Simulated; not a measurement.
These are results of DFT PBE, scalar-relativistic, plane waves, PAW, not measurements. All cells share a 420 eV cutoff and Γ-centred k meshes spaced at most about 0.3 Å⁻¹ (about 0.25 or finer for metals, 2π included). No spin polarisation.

Each guess is relaxed in cell and atoms at zero pressure, on a coarse mesh first where it starts far from rest and then on a converged one. The steps can't lower the symmetry of the start, but it can rise. Energies are static (0 K, no zero-point motion).

Two unrelaxed guesses for CdTe5:

A.

```xyz
6
Lattice="6.7039 0.0000 0.0000 -3.3520 5.8058 0.0000 0.0000 0.0000 5.5174" Properties=species:S:1:pos:R:3 pbc="T T T"
Cd    0.0000    0.0000    0.0000
Te   -1.6760    2.9029    2.7587
Te    1.6760    2.9029    2.7587
Te    0.0000    3.8705    0.0000
Te    3.3520    0.0000    2.7587
Te    3.3520    1.9352    0.0000
```

B.

```xyz
6
Lattice="0.0000 4.5176 4.5176 4.5176 0.0000 4.5176 4.5176 4.5176 0.0000" Properties=species:S:1:pos:R:3 pbc="T T T"
Cd    0.0000    0.0000    0.0000
Te    2.2588    2.2588    2.2588
Te    5.6370    3.3982    3.3982
Te    5.6370    5.6370    5.6370
Te    3.3982    3.3982    5.6370
Te    3.3982    5.6370    3.3982
```

Task: Where do they end, and which end is lower?

Result: A ends lower, by 121 meV/atom. A: P6/mmm at 35.8 Å³/atom → P6/mmm (CaCu5 type) at 34.5 Å³/atom; B: F-43m at 30.7 Å³/atom → F-43m at 30.7 Å³/atom. Counting Te atoms around Cd (those within 1.25 times the shortest such distance or 1.15 times the sum of covalent radii, 1.27 where that leaves under three; the shortest distance is added where it exceeds 1.18 times the sum of covalent radii), the end of A has Cd 18 from 4.0 Å and the end of B has Cd 16 from 3.7 Å. End of A. Conventional cell: a = 6.975 Å, c = 4.911 Å. Cd has 18 Te at 4.03–4.27 Å (long against covalent radii, as for large ions); Te on a site of symmetry mmm has 4 Te at 3.18 Å, 4 Te at 3.49 Å and 4 Cd at 4.27 Å; Te on a site of symmetry -6m2 is surrounded by 6 Te at 3.18 Å, 3 Te at 4.03 Å and 3 Cd at 4.03 Å. End of B. Conventional cell: a = 9.029 Å. Cd has 16 Te at 3.74–3.91 Å; around Te on a site of symmetry -43m lie 12 Te at 3.74 Å and 4 Cd at 3.91 Å; around Te on a site of symmetry 3m lie 6 Te at 3.18–3.20 Å, 3 Te at 3.74 Å and 3 Cd at 3.74 Å.

Ends held by symmetry can be saddle points. Neither end is the lowest form computed: that has space group R32 (No. 155) and lies 258 meV/atom below the better end. Even the lowest of the cells shown lies +0.33 eV/atom against the elements. Spin–orbit coupling, which can matter for Te, is left out. Some structure types and database cells were kept out of the candidates from the start, so a known form may be missing.
